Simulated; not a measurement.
input.yaml

```yaml
crystal:
  lattice:
    - [0.0, 2.635171402, 2.635171402]
    - [2.635171402, 0.0, 2.635171402]
    - [2.635171402, 2.635171402, 0.0]
  atoms:
    - { symbol: Ru, position: [0.125, 0.125, 0.125] }
    - { symbol: Ru, position: [0.875, 0.875, 0.875] }
hamiltonian:
  xc: r2scan
  pseudopotentials:
    kind: paw
    paw:
      Ru: "pseudopotentials/Ru.paw"
basis:
  ecutwfc: 500
  fft_grid_basis: typed
kpoints:
  mp_grid: { grid: [10, 10, 10], shift: [0, 0, 0] }
magnetization:
  spin_polarized: false
scf:
  occupations: { method: fermi_dirac, width: 0.1 }
relax:
  max_steps: 60
  f_tol: 0.01
  cell: {}
```

and its output:

```
Engine: dft, x86_64-unknown-linux-gnu
Pseudopotentials: kind: paw
Pseudopotential: Ru, paw, valence charge 16, recommended cutoff 500 eV (meta_gga) 
Functional definition: r2SCAN
  parameter k0 = 0.174
  parameter k1 = 0.065
  parameter a1 = 4.9479
  exchange = r2scan_x(k0 = k0, k1 = k1, a1 = a1)
  correlation = r2scan_c
Crystal: 2 atoms, lattice volume = 36.598 Å³
Basis set: ecut = 500 eV, 941 PW (Γ), exchange–correlation on 120×120×120 points (64 copies of the dense FFT grid, shifted against one another)
Bands: 20, of which v1, the nominal top of the filled ones, is band 16 counted from 1 (15 counted from 0)
Symmetry: 48 space group operations
Space group: Fd-3m (ITA 227), of the structure as read, at distance tolerance 3.3e-5 Å
k-points: 47 of 1000
Non-local potential: Ru, projectors of the file, l = 0: 3, l = 1: 2, l = 2: 2, l = 3: 1
PAW form: soft (Blöchl's): semilocal exchange-correlation on the pseudo side does not see the compensation charge
PAW frozen core: Ru, regenerated for the run's functional (the file was generated under x = pbe(κ = 0.804, μ = 0.2195149727645171), c = pbe(β = 0.06672455060314922))
PAW one-centre angular grid: Ru, 590 points (default); XC on 160 Gauss nodes
Initial density: superposition of atomic densities (neutral atoms: chi_scale 0, normalization atom), corrected by the library's trained network
Initial wavefunctions: pseudopotential atomic-orbital guess
Functional: x = r2scan, c = r2scan; τ floored in thin density (d = 2e-4 eV/Å³)
SCF iter   1: F=—  HF=-11778.949928 eV  |F-HF|=—  |Δ(HF+E_count)|=         —  Δρ=9.48e-3  dr2=2.33e-2  dr2_τ=3.47e-2  ethr=1.77e-3  ⟨swp⟩=5.1  Hψ=4036  notcnv=0
SCF iter   2: F=—  HF=-11778.960489 eV  |F-HF|=—  |Δ(HF+E_count)|=   1.06e-2  Δρ=5.77e-3  dr2=9.89e-3  dr2_τ=4.99e-4  ethr=7.28e-5  ⟨swp⟩=2.1  Hψ=1666  notcnv=0
SCF iter   3: F=—  HF=-11778.959768 eV  |F-HF|=—  |Δ(HF+E_count)|=   7.21e-4  Δρ=1.09e-3  dr2=2.39e-4  dr2_τ=1.09e-4  ethr=3.09e-5  ⟨swp⟩=2.0  Hψ=1694  notcnv=0
SCF iter   4: F=—  HF=-11778.959908 eV  |F-HF|=—  |Δ(HF+E_count)|=   1.39e-4  Δρ=3.99e-4  dr2=1.11e-4  dr2_τ=5.97e-6  ethr=7.47e-7  ⟨swp⟩=2.1  Hψ=1688  notcnv=0
SCF iter   5: F=—  HF=-11778.959900 eV  |F-HF|=—  |Δ(HF+E_count)|=   8.23e-6  Δρ=1.26e-4  dr2=6.04e-6  dr2_τ=6.50e-7  ethr=3.47e-7  ⟨swp⟩=2.0  Hψ=1319  notcnv=0
SCF iter   6: F=—  HF=-11778.959907 eV  |F-HF|=—  |Δ(HF+E_count)|=   7.13e-6  Δρ=3.64e-5  dr2=3.23e-7  dr2_τ=4.03e-8  ethr=1.89e-8  ⟨swp⟩=2.1  Hψ=1360  notcnv=0
SCF iter   7: F=-11778.959907 eV  HF=-11778.959907 eV  |F-HF|=6.83e-9  |Δ(HF+E_count)|=   3.64e-7  Δρ=6.92e-6  dr2=1.30e-8  dr2_τ=1.02e-9  ethr=3.13e-10  ⟨swp⟩=4.6  Hψ=3487  notcnv=0
...
Initial wavefunctions: pseudopotential atomic-orbital guess (no wavefunctions were taken with the density)
iter 1 solved again at ethr=2.25e-7 eV; its pass at ethr=3.10e-3 eV (dr2=7.19e-5 eV) is discarded
SCF iter   1: F=—  HF=-11779.113620 eV  |F-HF|=—  |Δ(HF+E_count)|=         —  Δρ=7.52e-4  dr2=8.99e-6  dr2_τ=4.64e-5  ethr=2.25e-7  ⟨swp⟩=3.0  Hψ=6657  notcnv=0
SCF iter   2: F=—  HF=-11779.114574 eV  |F-HF|=—  |Δ(HF+E_count)|=   9.55e-4  Δρ=3.83e-4  dr2=2.24e-6  dr2_τ=2.27e-5  ethr=2.81e-8  ⟨swp⟩=2.0  Hψ=1323  notcnv=0
SCF iter   3: F=—  HF=-11779.115012 eV  |F-HF|=—  |Δ(HF+E_count)|=   4.38e-4  Δρ=3.07e-5  dr2=5.94e-8  dr2_τ=1.30e-7  ethr=7.00e-9  ⟨swp⟩=2.0  Hψ=1328  notcnv=0
SCF iter   4: F=—  HF=-11779.115014 eV  |F-HF|=—  |Δ(HF+E_count)|=   2.00e-6  Δρ=5.99e-6  dr2=7.15e-9  dr2_τ=2.14e-9  ethr=1.86e-10  ⟨swp⟩=2.1  Hψ=1399  notcnv=0
SCF iter   5: F=—  HF=-11779.115014 eV  |F-HF|=—  |Δ(HF+E_count)|=   2.99e-8  Δρ=8.11e-7  dr2=1.04e-10  dr2_τ=4.80e-11  ethr=2.24e-11  ⟨swp⟩=2.4  Hψ=1753  notcnv=0
SCF iter   6: F=-11779.115014 eV  HF=-11779.115014 eV  |F-HF|=0.00e0  |Δ(HF+E_count)|=  1.78e-10  Δρ=1.44e-7  dr2=1.04e-11  dr2_τ=1.13e-12  ethr=1.00e-12  ⟨swp⟩=6.0  Hψ=4493  notcnv=0
SCF 5 converged in 6 iterations: F = -11779.115014 eV  dr2 = 1.04e-11
relax step   5: F+E_penalty+E_count = -11779.11501416 eV  Δ(F+E_penalty+E_count) = -2.172e-3 eV  max|allowed force component| = 2.729e-16 eV/Å  Δτ_max = 0.0000 Å  P = +0.011 GPa  Ω = 39.679 Å³  stress off target by 1.12e-2 GPa  SCF on the basis re-selected at this cell (its energy is not comparable with the rows above)  (6 SCF iters)
basis re-selected at this cell: Δ(F+E_penalty+E_count) = -2.172e-3 eV, ΔP = +0.021 GPa vs the last step (what re-selecting the basis moved, of the pressure what is left beyond the Pulay correction that the steps carried, after the strain that the cell walked since its last selection, with what the two solves' SCF thresholds leave and, on support functions, any second-order correction that the steps lacked; it is no measure of the basis error at this ecutwfc). This SCF's stress stands 1.12e-2 GPa from its target on what of the cell is left free (relax.cell.stress_tol is 5.00e-2 GPa) and its largest allowed force component is 2.73e-16 eV/Å (relax.f_tol is 1.00e-2 eV/Å): within both
SCF converged after 6 iterations
Free energy (F): -11779.115014 eV
Harris-Foulkes:  -11779.115014 eV  (|F-HF|=0.00e0)
Internal energy: -11779.059647 eV  (E = F + TS)
E sigma→0 (E₀):  -11779.087331 eV
Entropy (-TS):   -0.055367 eV (-27.684 meV/atom)
Fermi energy:    14.544374 eV
--- Per-component energies (eV) ---
  E_band       = -409.584319
  E_kinetic    = 1030.484583
  E_local      = -3834.182193  (includes V_loc(G=0)·N_el)
  E_nonlocal   = 690.434374
  E_hartree    = 1328.447293
  E_xc         = -365.844789
  E_vxc        = -529.792620  (∫ρ·V_xc dr)
  E_paw        = -6960.179909  (= ΣΔE_a)
  E_vpaw       = -460.836802  (= ΣTr[D̂ρ^β])
  E_aug_tail   = 0.000169  (compensation charges beyond the density's cutoff)
  E_vtau       = 37.413387  (kinetic-family band-sum trace: ∫τ·v_τ [+ j·A + Jᵃ·Aᵃ] dr)
  E_ewald      = -3667.597264
  E_core_change = -0.621911  (= ΣΔE_core)
  E_smearing   = -0.055367  (= −TS)
  E_closure    = 0.000000  (closes the sum)
  Σ components = -11779.115014   (vs F -11779.115014, Δ=0.00e0)
--- Forces (eV/Å), atoms counted from 1 ---
  atom   1  Ru     0.00000000    -0.00000000    -0.00000000
  atom   2  Ru    -0.00000000     0.00000000     0.00000000
  max |Σ_I F_I| component: 1.85e-17 eV/Å
--- Stress (GPa, compression-positive) ---
        0.011200      -0.000000      -0.000000
       -0.000000       0.011200       0.000000
       -0.000000       0.000000       0.011200
  P = ⅓ Tr σ = 0.0112 GPa (0.112 kbar)
--- Relaxed structure (4 steps of the walk, 4 accepted, 1 SCFs on fresh bases) ---
  F+E_penalty+E_count = -11779.11501416 eV   max|allowed force component| = 2.729e-16 eV/Å   (the final SCF, on the basis selected at the relaxed cell)
  cell:  # Å, volume = 39.6792 Å³
    - [1.8343339342584175e-33, 2.7071406684164607, 2.7071406684164607]
    - [2.7071406684164607, 1.8470723377645939e-34, 2.7071406684164607]
    - [2.7071406684164607, 2.7071406684164607, -9.55382256167898e-36]
  atoms:
    - { symbol: Ru, position: [0.125, 0.125, 0.125] }
    - { symbol: Ru, position: [0.875, 0.875, 0.875] }
```

Launched by

```sh
dft run input.yaml --threads 1 --pin off --max-ram 3584MiB --backend cpu --events-out ev --progress --plain --runs-dir out
```

On 1 thread of Intel(R) Xeon(R) Platinum 8259CL CPU @ 2.50GHz (Skylake/Cascade Lake) (shared host) this took about 31 s of wall time and 31 s of CPU time.
